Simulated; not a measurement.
Gd2SO2 (Ce2O2S-type structure)

Level of theory: DFT, PBE+U (U_eff = 6 eV on Gd 4f), scalar-relativistic, collinear spin; plane waves to 420 eV with PAW datasets, 6×6×4 k-mesh, Gaussian smearing of 0.05 eV. The datasets are the program's generated set soft_2.

```
CELL_PARAMETERS angstrom
3.87841 0.00000 0.00000
-1.93920 3.35880 0.00000
0.00000 0.00000 6.70887
ATOMIC_POSITIONS crystal
Gd 0.33333 0.66667 0.28120
Gd 0.66667 0.33333 0.71880
O 0.33333 0.66667 0.62945
O 0.66667 0.33333 0.37055
S 0.00000 0.00000 0.00000
```

The start was a prototype's sites filled with these elements; the Crystallography Open Database holds the compound in this structure.

Magnetic state: ferromagnetic, site spin moments Gd 6.86 μB.

The cell is relaxed to zero pressure at this level.

Elastic constants come from the stress of slightly strained cells with relaxed atoms, in GPa, Voigt order xx, yy, zz, yz, xz, xy in the Cartesian frame of the vectors above.

```
188.1  81.9  72.5   4.1   0.0   0.0
 81.9 188.1  72.5  -4.1   0.0   0.0
 72.5  72.5 180.3   0.0   0.0   0.0
  4.1  -4.1   0.0  69.5   0.0   0.0
  0.0   0.0   0.0   0.0  69.5   4.1
  0.0   0.0   0.0   0.0   4.1  53.1
```

**Question.** Work out the Voigt, Reuss and Hill moduli.

**Answer.** Voigt: K = (C11 + C22 + C33 + 2(C12 + C13 + C23))/9 = 112 GPa, G = (C11 + C22 + C33 − C12 − C13 − C23 + 3(C44 + C55 + C66))/15 = 60 GPa. Reuss, from the compliances S = C⁻¹: K = 112 GPa, G = 59 GPa. Hill means: K = 112 GPa, G = 60 GPa.

**Question.** And Young's modulus, Poisson's ratio, Pugh's ratio and the anisotropy?

**Answer.** E = 9KG/(3K + G) = 152 GPa, ν = (3K − 2G)/(6K + 2G) = 0.27, K/G = 1.87 (over the 1.75 that Pugh's rule, made for metals, takes as the line between brittle and ductile), universal anisotropy index 5G_V/G_R + K_V/K_R − 6 = 0.10. The eigenvalues of C are 52, 69, 70, 107, 113, 337 GPa, all positive.

**Question.** What sound velocities and Debye temperature follow for a polycrystal?

**Answer.** With a density of 7.193 g/cm³ (mean mass 75.7 u, 17.48 Å³/atom), K = 112.2 and G = 59.8 GPa from the unrounded constants, v_l = √((K + 4G/3)/ρ) = 5170 m/s and v_t = √(G/ρ) = 2880 m/s. The mean [(1/v_l³ + 2/v_t³)/3]^(−1/3) is 3210 m/s, and θ_D = (ħ/k_B)(6π²/V)^(1/3) v_m ≈ 370 K, with V the volume an atom. This is the low-temperature, elastic estimate.

The equation of state, an independent route, gives B0 = 112 GPa; its match is the Reuss value, 112 GPa, which holds for uniform pressure.

Run time: 110 s on 4 threads of Arm Neoverse V2, on a shared host, peak memory 0.77 GiB.

These numbers lack spin–orbit coupling. Site moments are of spin, integrated over atomic spheres.
